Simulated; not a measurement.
A set of 12 reactions (ligand exchange), with CCSD(T)/CBS values in kJ/mol:

```json
{"reaction": "`P[TeH]` + `[OH][AlH2]` → `[AlH2][O]P` + H₂Te", "ΔE": "45.6"}
{"reaction": "`NB(O)[TeH]` + H₂Se → `NB(O)[SeH]` + H₂Te", "ΔE": "-8.4"}
{"reaction": "`C[CH2][Ge][F]` + CH₃OH → `C[CH2][Ge][O]C` + H–F", "ΔE": "15.4"}
{"reaction": "`C[S][AlH][OH]` + `OCF` → `[OH][AlH][O]CF` + CH₃SH", "ΔE": "-33.0"}
{"reaction": "`[CH3][Ge]([F])([F])[Cl]` + H–F → `[CH3][Ge]([F])([F])[F]` + HCl", "ΔE": "7.1"}
{"reaction": "`NB(O)[TeH]` + H–F → `NB(O)F` + H₂Te", "ΔE": "-91.9"}
{"reaction": "`F[C](F)(F)[Ge]([Cl])([Cl])[Cl]` + NH₃ → `[NH2][Ge]([Cl])([Cl])[Cl]` + `FC(F)F`", "ΔE": "-74.0"}
{"reaction": "`C[CH](C)[Mg][OH]` + HCl → `[OH][Mg][Cl]` + `CCC`", "ΔE": "-240.5"}
{"reaction": "`[NH2][In]([NH2])[Br]` + `CNC` → `C[N](C)[In]([NH2])[NH2]` + HBr", "ΔE": "139.3"}
{"reaction": "`C[Si](C)(C)[Ga]([Cl])[Cl]` + HI → `[Cl][Ga]([Cl])[I]` + `C[SiH](C)C`", "ΔE": "-86.4"}
{"reaction": "`B[SiH2]N[SiH2]F` + `CCN[SiH2]Cl` → `BN(CC)[SiH2]Cl` + `F[SiH2]N[SiH3]`", "ΔE": "-168.4"}
{"reaction": "`O[SiH](Br)[O][AlH2]` + `N=C=CO` → `N=C=C[O][AlH2]` + `O[SiH](O)Br`", "ΔE": "23.4"}
```

Isolated molecules relaxed with PBE0-D4/def2-TZVP; ΔE leaves out vibrations. CBS: MP2 limit from def2 TZ/QZ plus the TZ coupled-cluster correction, frozen cores. This one scheme is used for every species. Functionals use def2-TZVPP. B3LYP here is the variant with VWN-RPA as its local correlation; programs differ in this. Elements past krypton have def2 core potentials. For Br, Ga, Ge, I, In, Mg, Se, Te outer-core shells are correlated without core-valence functions, which leaves a few kJ/mol of doubt a bond. Scalar relativity is left out up to krypton. Each species was taken in one conformer, which may not be the lowest.

Problem. Give the mean, mean absolute and largest difference (level minus CCSD(T)/CBS, kJ/mol) for: ωB97X-V, ωB97M-V, B2PLYP, PBE, r2SCAN, B3LYP, MP2/def2-TZVPP, SCS-MP2/def2-TZVPP, CCSD/def2-TZVPP, CCSD(T)/def2-TZVPP, HF/def2-QZVPP, MP2/def2-QZVPP, SCS-MP2/def2-QZVPP, HF/CBS(def2). (Estimate.)

Solution. Computed: 
| level | mean | mean absolute | largest |
| --- | --- | --- | --- |
| ωB97X-V | -1.2 | 6.5 | -13.3 |
| ωB97M-V | -0.6 | 5.5 | -13.9 |
| B2PLYP | -3.0 | 6.0 | -15.6 |
| PBE | 5.6 | 8.1 | 14.2 |
| r2SCAN | 0.1 | 6.4 | -15.2 |
| B3LYP | -1.9 | 8.0 | -22.9 |
| MP2/def2-TZVPP | -2.6 | 3.2 | -9.3 |
| SCS-MP2/def2-TZVPP | -4.6 | 4.8 | -9.4 |
| CCSD/def2-TZVPP | -3.9 | 5.1 | -14.1 |
| CCSD(T)/def2-TZVPP | -2.5 | 3.1 | -8.6 |
| HF/def2-QZVPP | -11.7 | 23.4 | -43.4 |
| MP2/def2-QZVPP | -1.4 | 4.0 | -8.2 |
| SCS-MP2/def2-QZVPP | -3.5 | 4.1 | -9.0 |
| HF/CBS(def2) | -11.8 | 23.5 | -43.6 |

The largest T1 diagnostic in the set is 0.015, for `N=C=C[O][AlH2]` (customary mark 0.02).

CCSD(T)/CBS is a level of theory with its own doubt, and the functionals carry their triple-zeta basis error, so these figures describe this set and don't rank the functionals.

Wall-clock times of runs on species here (2 to 16 atoms): PBE0-D4/def2-TZVPP single point (42 runs), 0.15 to 13 s each on 2 to 4 threads, plus one NVIDIA H100 GPU for 5 of the runs; wB97X-V/def2-TZVPP single point (42 runs), 0.4 to 14 s each on 2 to 4 threads, plus one NVIDIA H100 GPU for 5 of the runs; wB97M-V/def2-TZVPP single point (42 runs), 0.55 to 19 s each on 2 to 4 threads, plus one NVIDIA H100 GPU for 5 of the runs; MP2/def2-QZVPP single point (29 runs), 4.2 to 40 s each on 2 to 4 threads, plus one NVIDIA H100 GPU for 5 of the runs; PBE0-D4/def2-TZVP relaxation (42 runs), 0.65 to 88 s each on 2 to 4 threads, plus one NVIDIA H100 GPU for 6 of the runs; PBE0-D4/def2-TZVP vibrational analysis (40 runs), 1.2 s to 4.1 min each on 2 to 4 threads, plus one NVIDIA H100 GPU for 5 of the runs. They ran on various AMD EPYC, Arm Neoverse and Intel Xeon processors (where recorded). Some hosts and some GPUs were shared, so the times are rough. The program was a development build.
